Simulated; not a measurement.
Level of theory: DFT PBE, scalar-relativistic, plane waves, PAW. All cells share a 420 eV cutoff and Γ-centred k meshes spaced about 0.3 Å⁻¹ or finer (0.25 for metals, 2π included). No spin polarisation.

Temperature and zero-point effects are left out.

Two relaxed structures of Ba3InBP2:

1.

```
Ba In B P
1.0
     8.46984    0.00000    0.00000
    -4.23492    7.33510    0.00000
     0.00000    0.00000    4.18296
Ba In B P
3 1 1 2
Cartesian
  4.2349 0.0000 0.0000
  -2.1175 3.6675 0.0000
  2.1175 3.6675 0.0000
  0.0000 0.0000 0.0000
  0.0000 0.0000 2.0915
  0.0000 4.8901 2.0915
  4.2349 2.4450 2.0915
```

2.

```
Ba In B P
1.0
     4.20262    2.42638    4.19264
    -4.20262    2.42638    4.19264
     0.00000   -4.85277    4.19264
Ba In B P
3 1 1 2
Direct
  0.14236 0.85764 0.50000
  0.50000 0.14236 0.85764
  0.85764 0.50000 0.14236
  0.00000 0.00000 0.00000
  0.50000 0.50000 0.50000
  0.64157 0.64157 0.64157
  0.35843 0.35843 0.35843
```

Question: Which would you expect to be lower, and how large is the difference?

Answer: Cell 2 is lower, by 276 meV/atom. Cell 1 has space group P6/mmm (No. 191), 37.1 Å³/atom and no gap on its mesh; cell 2 has space group R32 (No. 155), 36.6 Å³/atom and no gap. Counting B, Ba or In atoms around P (for each partner element, those within 1.25 times its shortest distance or 1.15 times the sum of covalent radii, where it is the nearest in units of that sum or under 1.3; a plus sign parts groups by distance over the sum of covalent radii), cell 1 has P 6 and cell 2 has P 1+6. Both come from trial cells of a structure search.

With atoms moved at random, cell 2 came back. Cell 1 had no clear such test and can be a saddle point.

Wall-clock times, where recorded: PBE cell relaxation (2 runs, 7 atoms), 52 s to 1.9 min each on one thread; PBE phonon run, 5.6 min on 3 threads. They ran on Intel Xeon 6975P-C (Granite Rapids). Launch command of the longest: `dft run input.yaml --threads 3 --pin off --max-ram 7680MiB --backend cpu --events-out ev --progress --plain --runs-dir out`. Each time covers all that its run computed. The hosts were shared, so the times are rough. The program was a development build.
